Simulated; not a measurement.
**Structure relaxation of NbW**

The calculation used DFT PBE, scalar-relativistic, plane waves, PAW. Cutoff 420 eV, Γ-centred k mesh, Gaussian smearing, no spin polarisation in the final step.

The start puts NbW on the CrB structure type (Cmcm, No. 63), with Nb in place of Cr, W in place of B, at a guessed volume.

```yaml
crystal:
  lattice:
    - [1.85672, -4.89898, 0.00000]
    - [1.85672, 4.89898, 0.00000]
    - [0.00000, 0.00000, 3.68835]
  atoms:
    - { symbol: Nb, position: [0.85400, 0.14600, 0.75000] }
    - { symbol: Nb, position: [0.14600, 0.85400, 0.25000] }
    - { symbol: W, position: [0.55000, 0.45000, 0.75000] }
    - { symbol: W, position: [0.45000, 0.55000, 0.25000] }
```

Cell and atoms relax at zero pressure; the relaxation can't lower the symmetry of the start. After a coarse first stage the cell is made exact in the group found at 0.06 Å.

Energies over the elements count from the elements' standard structures at the same level, with no empirical corrections.

**Question.** Describe the relaxed structure.

**Answer.** It keeps Cmcm (No. 63), but not the shape of the type it started on. Conventional cell: a = 3.086 Å, b = 10.238 Å, c = 4.501 Å. Nb is coordinated by 7 W at 2.72–2.85 Å, 2 Nb at 3.09 Å and 4 Nb at 3.41 Å (next Nb at 3.80 Å); W has 7 Nb at 2.72–2.85 Å, 2 W at 2.84 Å and 2 W at 3.09 Å.

```xyz
4
Lattice="1.5430 -5.1190 0.0000 1.5430 5.1190 0.0000 0.0000 0.0000 4.5008" Properties=species:S:1:pos:R:3 pbc="T T T"
Nb    1.5430   -3.5852    3.3756
Nb    1.5430    3.5852    1.1252
W     1.5430   -0.8673    3.3756
W     1.5430    0.8673    1.1252
```

**Question.** What are its volume, energy, density and gap?

**Answer.** The volume per atom is 17.78 Å³ and the density is 12.93 g/cm³. The energy over the elements is 0.49 eV/atom and the gap on the 16×16×10 mesh is 0 eV (a metal).

The final run used a 16×16×10 mesh on its 4-atom cell and 0.10 eV smearing. The k mesh leaves about 4 meV/atom of noise in metals. Spin–orbit coupling is left out. A structure relaxed within its symmetry needn't be a true minimum.

Cost: 3 runs of about 11 core-minutes in all, on Arm Neoverse V1 (shared hosts).